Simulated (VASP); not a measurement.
# ZrH (Cccm) in VASP: settings compared, part 2 of 2

VASP 6.6.1.

## (6) Single point, r2SCAN

This run uses another cell than the first one, of 13.22 Å³/atom, 1.008 times its volume.

INCAR

```
SYSTEM = ZrH
PREC     = Accurate       ! precision mode
ENCUT    = 520            ! plane-wave cutoff, eV
EDIFF    = 1E-6           ! SCF threshold, eV
ISMEAR   = 0              ! smearing method
SIGMA    = 0.1            ! smearing width, eV
LREAL    = .FALSE.        ! projectors in reciprocal space
LASPH    = .TRUE.         ! aspherical terms in the spheres
NELM     = 150            ! most SCF steps
ALGO     = Normal         ! electronic algorithm
ISIF     = 2              ! what is computed and relaxed
LWAVE    = .FALSE.        ! write WAVECAR
LCHARG   = .FALSE.        ! write CHGCAR
METAGGA  = R2SCAN         ! meta-GGA
LMIXTAU  = .TRUE.
```

KPOINTS

```
Automatic mesh
0
G
  11 11 7
  0 0 0
```

POSCAR

```
ZrH                                     
1.0
    3.2573292665      0.0000000000      0.0000000000
    0.0000000000      3.2573292665      0.0000000000
    0.0000000000      0.0000000000      4.9856403825
  Zr              H             
     2     2
Direct
     0.5000000000000000    0.0000000000000000    0.7283484602096735
     0.0000000000000000    0.5000000000000000    0.2716515397903265
     0.5000000000000000    0.5000000000000000    0.0000000000000000
     0.0000000000000000    0.0000000000000000    0.0000000000000000
```

Potentials or basis: VASP PAW PBE potentials, release 64 (Zr_sv, H).

The run is started by

```
$ cat potpaw_PBE.64/Zr_sv/POTCAR potpaw_PBE.64/H/POTCAR > POTCAR
$ mpirun -np 1 vasp_std > vasp.out
```

OUTCAR:

```text
SYSTEM = ZrH
   PREC = Accurate
   ENCUT = 520
   EDIFF = 1E-6
   ISMEAR = 0
   LREAL = .FALSE.
   LASPH = .TRUE.
   NELM = 150
   ISIF = 2
   METAGGA = R2SCAN

 ion  position               nearest neighbor table
   1  0.500  0.000  0.728-   3 2.12   4 2.12   3 2.12   4 2.12   2 3.24   2 3.24   2 3.24   2 3.24
                             2 3.56   2 3.56   2 3.56   2 3.56
   2  0.000  0.500  0.272-   3 2.12   4 2.12   4 2.12   3 2.12   1 3.24   1 3.24   1 3.24   1 3.24
                             1 3.56   1 3.56   1 3.56   1 3.56
   3  0.500  0.500  0.000-   1 2.12   2 2.12   1 2.12   2 2.12
   4  0.000  0.000  0.000-   1 2.12   2 2.12   2 2.12   1 2.12

  LATTYP: Found a simple tetragonal cell.
 ALAT       =     3.2573292665
 C/A-ratio  =     1.5305914676

  Lattice vectors:

 A1 = (   3.2573292665,   0.0000000000,   0.0000000000)
 A2 = (   0.0000000000,   3.2573292665,   0.0000000000)
 A3 = (   0.0000000000,   0.0000000000,   4.9856403825)

Analysis of symmetry for initial positions (statically):
=====================================================================
 Subroutine PRICEL returns:
 Original cell was already a primitive cell.

 Routine SETGRP: Setting up the symmetry group for a
 simple tetragonal supercell.

 Subroutine GETGRP returns: Found 16 space group operations
 (whereof  8 operations were pure point group operations)
 out of a pool of 16 trial point group operations.

The static configuration has the point symmetry D_2d.
 The point group associated with its full space group is D_4h.

Analysis of symmetry for dynamics (positions and initial velocities):
=====================================================================
 Subroutine PRICEL returns:
 Original cell was already a primitive cell.

 Routine SETGRP: Setting up the symmetry group for a
 simple tetragonal supercell.

 Subroutine GETGRP returns: Found 16 space group operations
 (whereof  8 operations were pure point group operations)
 out of a pool of 16 trial point group operations.

The dynamic configuration has the point symmetry D_2d.
 The point group associated with its full space group is D_4h.

 Subroutine INISYM returns: Found 16 space group operations
 (whereof  8 operations are pure point group operations),
 and found     1 'primitive' translations

----------------------------------------------------------------------------------------

                                     Primitive cell

  volume of cell :      52.8986

  direct lattice vectors                    reciprocal lattice vectors
     3.257329267  0.000000000  0.000000000     0.306999974  0.000000000  0.000000000
     0.000000000  3.257329267  0.000000000     0.000000000  0.306999974  0.000000000
     0.000000000  0.000000000  4.985640382     0.000000000  0.000000000  0.200576039

  length of vectors
     3.257329267  3.257329267  4.985640382     0.306999974  0.306999974  0.200576039

  position of ions in fractional coordinates (direct lattice)
     0.500000000  0.000000000  0.728348460
     0.000000000  0.500000000  0.271651540
     0.500000000  0.500000000  0.000000000
     0.000000000  0.000000000  0.000000000

  ion indices of the primitive-cell ions
   primitive index   ion index
                 1           1
                 2           2
                 3           3
                 4           4

----------------------------------------------------------------------------------------

 KPOINTS: Automatic mesh

Automatic generation of k-mesh.
 Grid dimensions read from file:
 generate k-points for:   11   11    7

 Generating k-lattice:

  Cartesian coordinates                     Fractional coordinates (reciprocal lattice)
     0.027909089  0.000000000  0.000000000     0.090909091  0.000000000  0.000000000
     0.000000000  0.027909089  0.000000000     0.000000000  0.090909091  0.000000000
     0.000000000  0.000000000  0.028653720     0.000000000  0.000000000  0.142857143

  Length of vectors
     0.027909089  0.027909089  0.028653720

  Shift w.r.t. Gamma in fractional coordinates (k-lattice)
     0.000000000  0.000000000  0.000000000

 Subroutine IBZKPT returns following result:
 ===========================================

 Found     84 irreducible k-points:

 Following reciprocal coordinates:
            Coordinates               Weight
  0.000000  0.000000  0.000000      1.000000
  0.090909  0.000000  0.000000      4.000000
  0.181818  0.000000  0.000000      4.000000
  0.272727  0.000000  0.000000      4.000000
  0.363636  0.000000  0.000000      4.000000
  0.454545  0.000000  0.000000      4.000000
[... 16 lines left out ...]
  0.090909  0.000000  0.142857      8.000000
  0.181818  0.000000  0.142857      8.000000
 [... further k-points ...]
   k-points           NKPTS =     84   k-points in BZ     NKDIM =     84   number of bands    NBANDS=     17
   number of dos      NEDOS =    301   number of ions     NIONS =      4
   total plane-waves  NPLWV =  23040
   dimension x,y,z NGX =    24 NGY =   24 NGZ =   40
   dimension x,y,z NGXF=    48 NGYF=   48 NGZF=   80
   ions per type =               2   2
   NGX,Y,Z   is equivalent  to a cutoff of  12.25, 12.25, 13.34 a.u.
   NGXF,Y,Z  is equivalent  to a cutoff of  24.50, 24.50, 26.68 a.u.
 SYSTEM =  ZrH
   PREC   = accura    normal or accurate (medium, high low for compatibility)
   ISTART =      0    job   : 0-new  1-cont  2-samecut
   ICHARG =      2    charge: 1-file 2-atom 10-const
   ISPIN  =      1    spin polarized calculation?
   LNONCOLLINEAR =      F non collinear calculations
   LSORBIT =      F    spin-orbit coupling
   LASPH  =      T    aspherical Exc in radial PAW
   ENCUT  =  520.0 eV  38.22 Ry    6.18 a.u.   6.06  6.06  9.27*2*pi/ulx,y,z
   NELM   =    150;   NELMIN=  2; NELMDL= -5     # of ELM steps
   EDIFF  = 0.1E-05   stopping-criterion for ELM
   LREAL  =      F    real-space projection
[... 7 lines left out ...]
   TEBEG  =    0.0;   TEEND  =   0.0 temperature during run
   PSTRESS=    0.0 pullay stress
   NELECT =      26.0000    total number of electrons
   NUPDOWN=      -1.0000    fix difference up-down
   EMIN   =  10.00;   EMAX   =-10.00  energy-range for DOS
   EFERMI =   0.00;   METHOD = LEGACY
   ISMEAR =     0;   SIGMA  =   0.10  broadening in eV -4-tet -1-fermi 0-gaus
   EFERMI_NEDOS =   21; number of points for ismear=-14 and -15
   IALGO  =     38    algorithm
   IMIX   =      4    mixing-type and parameters
     AMIX     =   0.40;   BMIX     =  1.00
     AMIX_MAG =   1.60;   BMIX_MAG =  1.00
  volume/ion in A,a.u.               =      13.22        89.24
  Fermi-wavevector in a.u.,A,eV,Ry     =   1.291966  2.441462 22.710531  1.669177
  Thomas-Fermi vector in A             =   2.423703
   LORBIT       =      0    0 simple, 1 ext, 2 COOP (PROOUT), +10 PAW based schemes
   METAGGA = R2SCAN    functional components
   LHFCALC =     F    Hartree Fock is set to
   AEXX    =    0.0000 exact exchange contribution
   IVDW    =     0    specifies the selected vdW correction
   LEPSILON=     F    determine dielectric tensor
   LRPA    =     F    only Hartree local field effects (RPA)
 non-spin polarized calculation
 Gauss-broadening in eV      SIGMA  =   0.10
  energy-cutoff  :      520.00
  volume of cell :       52.90
 maximum number of plane-waves:      1447
   NGX = 13   NGY = 13   NGZ = 19

 number of electron      25.9999998 magnetization

 Free energy of the ion-electron system (eV)
  ---------------------------------------------------
  ext. energy  EPLUGINS =         0.00000000
  ---------------------------------------------------
  free energy    TOTEN  =       -54.04416009 eV

  energy without entropy =      -54.03303880  energy(sigma->0) =      -54.03859944

 E-fermi :   7.8953     XC(G=0): -11.7596

 val. band max:        7.8895716039   @ k =   0.4545   0.4545   0.2857
 cond. band min:       7.9201362414   @ k =   0.4545   0.1818   0.4286
 fundamental gap:      0.0305646375
 Fermi energy:         7.8952604010

 k-point     1 :       0.0000    0.0000    0.0000
  band No.  band energies     occupation
      1     -42.5687      2.00000
      2     -42.4514      2.00000
      3     -20.2319      2.00000
      4     -19.7064      2.00000
      5     -19.7064      2.00000
      6     -19.5461      2.00000
[... 457 lines left out ...]
      4     -19.8366      2.00000
      5     -19.6909      2.00000
      6     -19.6710      2.00000
[... 9 lines left out ...]
     16      10.8169      0.00000
     17      11.1629      0.00000

 [... further k-points ...]

------------------------ aborting loop because EDIFF is reached ----------------------------------------

  FORCE on cell =-STRESS in cart. coord.  units (eV):
  Direction    XX          YY          ZZ          XY          YZ          ZX
  --------------------------------------------------------------------------------------
  -------------------------------------------------------------------------------------
  Total        0.0452075      0.0452075     -0.1244590      0.0000000      0.0000000     -0.0000000
  in kB        1.3692327      1.3692327     -3.7695765      0.0000000      0.0000000     -0.0000000
  external PRESSURE =      -0.3437037 kB  Pullay stress =       0.0000000 kB

 VOLUME and BASIS-vectors are now :
 -----------------------------------------------------------------------------
  energy-cutoff  :      520.00
  volume of cell :       52.90
      direct lattice vectors                 reciprocal lattice vectors
     3.257329267  0.000000000  0.000000000     0.306999974  0.000000000  0.000000000
     0.000000000  3.257329267  0.000000000     0.000000000  0.306999974  0.000000000
     0.000000000  0.000000000  4.985640382     0.000000000  0.000000000  0.200576039

 POSITION                                       TOTAL-FORCE (eV/Angst)
 -----------------------------------------------------------------------------------
      1.62866      0.00000      3.63128        -0.000000     -0.000000      0.017454
      0.00000      1.62866      1.35436         0.000000     -0.000000     -0.017454
      1.62866      1.62866      0.00000         0.000000      0.000000      0.000000
      0.00000      0.00000      0.00000        -0.000000     -0.000000      0.000000
 -----------------------------------------------------------------------------------
    total drift:                                0.000000      0.000000     -0.000000

  FREE ENERGIE OF THE ION-ELECTRON SYSTEM (eV)
  ---------------------------------------------------
  free  energy   TOTEN  =       -54.0441600855 eV

  energy  without entropy=      -54.0330387991  energy(sigma->0) =      -54.03859944
```

It took 2.2 min on 1 thread of Intel Xeon 6975P-C (Granite Rapids), shared host; peak memory 0.2 GiB.

Results:

| Property | Result |
| --- | --- |
| Free energy | -54.0442 eV |
| Pressure | 0.0 GPa |
| Largest force | 0.017 eV/Å |
| Band gap on the k mesh | none (metal or under the smearing width) |

Forces on the atoms (eV/Å):
```
Zr   0.000  0.000  0.017
Zr   0.000  0.000 -0.017
H    0.000  0.000  0.000
H    0.000  0.000  0.000
```

Caveat: the PAW data sets were made with another functional, which shifts forces and pressure a little.

## (7) Overview

| task | level | cell | gap on the mesh (eV) | pressure (GPa) |
| --- | --- | --- | --- | --- |
| relaxation of cell and atoms | PBE | relaxed | none | 0.0 |
| single point | r2SCAN | Cccm, 13.12 Å³/atom | none | -0.1 |
| single point | r2SCAN | P4/nmm, 13.22 Å³/atom | none | 0.0 |

Alike in all rows: potentials or basis VASP PAW PBE potentials, release 64 (Zr_sv, H); no spin polarisation; k mesh 11 × 11 × 7; cutoff (eV) 520; smearing gaussian 0.1 eV.

Caveats: the PAW data sets were made with another functional, which shifts forces and pressure a little (some runs); the relaxation stopped at its first step, so nothing moved (some runs).

Total energies depend on the potentials used, so only differences within one code and one set of settings carry meaning.
